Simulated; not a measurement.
# CrI2: the cost of one run

Computed with an electronic-structure code (DFT LDA+U (U_eff = 3 eV on Cr d), plane waves, PAW, unless a step's input says otherwise).

## (1) The starting structure

It takes space group C2/m (No. 12, monoclinic). The conventional cell has a = 7.555 Å, b = 4.631 Å, c = 5.327 Å, α = 90.00°, β = 90.04°, γ = 90.00°. Around Cr (site symmetry 2/m) lie 6 I at 2.82 to 3.12 Å. I (site symmetry m) is surrounded by 3 Cr at 2.82 to 3.12 Å.

Structure file:

```xyz
3
Lattice="3.7776 -2.3157 0.0000 3.7776 2.3157 0.0000 -0.0037 0.0000 5.3272" Properties=species:S:1:pos:R:3 pbc="T T T"
Cr    0.0000    0.0000    0.0000
I     5.1961    0.0000    1.5390
I     2.3553    0.0000    3.7882
```

An earlier series on this cell reached its lowest free state from «ferromagnetic start, free, natural orbitals of the symmetric run filled by rank», perhaps among other starts.

## (2) Spin-orbit coupling, direction held

File input.yaml:

```yaml
crystal:
  lattice:
    - [3.77759103, -2.31573844, 0.0]
    - [3.77759103, 2.31573844, 0.0]
    - [-0.00371908, 0.0, 5.3271955]
  atoms:
    - { symbol: Cr, position: [0.0, 0.0, 0.0], spin: 4.0, spin_axis: [0.57735, 0.57735, 0.57735] }
    - { symbol: I, position: [0.6879, 0.6879, 0.2889] }
    - { symbol: I, position: [0.3121, 0.3121, 0.7111] }
basis:
  ecutwfc: 420
  ecutrho_ratio: 4
kpoints:
  mp_grid: { grid: [5, 5, 4] }
hamiltonian:
  xc: lda
  hubbard:
    sites:
      - { site: 0, l: d, u_eff: 3.0, starting_ns: [{ occupation_matrix: s0 }] }
    occupation_matrices:
      s0:
        spinor_matrix:
          - [[0.76827, 0.0], [-0.02153, 0.0], [0.0, 0.0], [-0.0162, 0.0], [0.0, 0.0], [0.27389, -0.27389], [-0.00788, 0.00788], [0.0, 0.0], [-0.00593, 0.00593], [0.0, 0.0]]
          - [[-0.02153, 0.0], [0.29135, 0.0], [0.0, 0.0], [-0.35946, 0.0], [0.0, 0.0], [-0.00788, 0.00788], [0.09932, -0.09932], [0.0, 0.0], [-0.13157, 0.13157], [0.0, 0.0]]
          - [[0.0, 0.0], [0.0, 0.0], [0.76924, 0.0], [0.0, 0.0], [0.0, 0.0], [0.0, 0.0], [0.0, 0.0], [0.27424, -0.27424], [0.0, 0.0], [0.0, 0.0]]
          - [[-0.0162, 0.0], [-0.35946, 0.0], [0.0, 0.0], [0.49886, 0.0], [0.0, 0.0], [-0.00593, 0.00593], [-0.13157, 0.13157], [0.0, 0.0], [0.17527, -0.17527], [0.0, 0.0]]
          - [[0.0, 0.0], [0.0, 0.0], [0.0, 0.0], [0.0, 0.0], [0.76924, 0.0], [0.0, 0.0], [0.0, 0.0], [0.0, 0.0], [0.0, 0.0], [0.27424, -0.27424]]
          - [[0.27389, 0.27389], [-0.00788, -0.00788], [0.0, 0.0], [-0.00593, -0.00593], [0.0, 0.0], [0.2205, 0.0], [-0.00577, 0.0], [0.0, 0.0], [-0.00434, 0.0], [0.0, 0.0]]
          - [[-0.00788, -0.00788], [0.09932, 0.09932], [0.0, 0.0], [-0.13157, -0.13157], [0.0, 0.0], [-0.00577, 0.0], [0.09271, 0.0], [0.0, 0.0], [-0.09632, 0.0], [0.0, 0.0]]
          - [[0.0, 0.0], [0.0, 0.0], [0.27424, 0.27424], [0.0, 0.0], [0.0, 0.0], [0.0, 0.0], [0.0, 0.0], [0.22076, 0.0], [0.0, 0.0], [0.0, 0.0]]
          - [[-0.00593, -0.00593], [-0.13157, -0.13157], [0.0, 0.0], [0.17527, 0.17527], [0.0, 0.0], [-0.00434, 0.0], [-0.09632, 0.0], [0.0, 0.0], [0.14831, 0.0], [0.0, 0.0]]
          - [[0.0, 0.0], [0.0, 0.0], [0.0, 0.0], [0.0, 0.0], [0.27424, 0.27424], [0.0, 0.0], [0.0, 0.0], [0.0, 0.0], [0.0, 0.0], [0.22076, 0.0]]
    ns_hold: { iters: 8 }
scf:
  occupations: { method: gaussian, width: 0.05 }
  lower_state_search: "off"
  max_iter: 150
output:
  forces: true
  stress: true
  eigenvalues: true
  populations: true
  hubbard: { sites: [{ site: 0, l: d }] }
magnetization:
  noncollinear: true
  spin_orbit: true
  spin_locking: { lock_directions: true }
```

The typed matrices are held for 8 cycles. The lock stays on to the end, so the result is a constrained state. This run includes spin–orbit coupling.

The run is started by

```bash
$ dft run input.yaml --threads 2 --pin off --max-ram 3072MiB --backend cpu --events-out ev --progress --plain --runs-dir out
```

Q: Estimate wall time and peak memory on 2 threads of Arm Neoverse N1, shared host.

About 4.5 min, with a peak of 1.1 GiB.
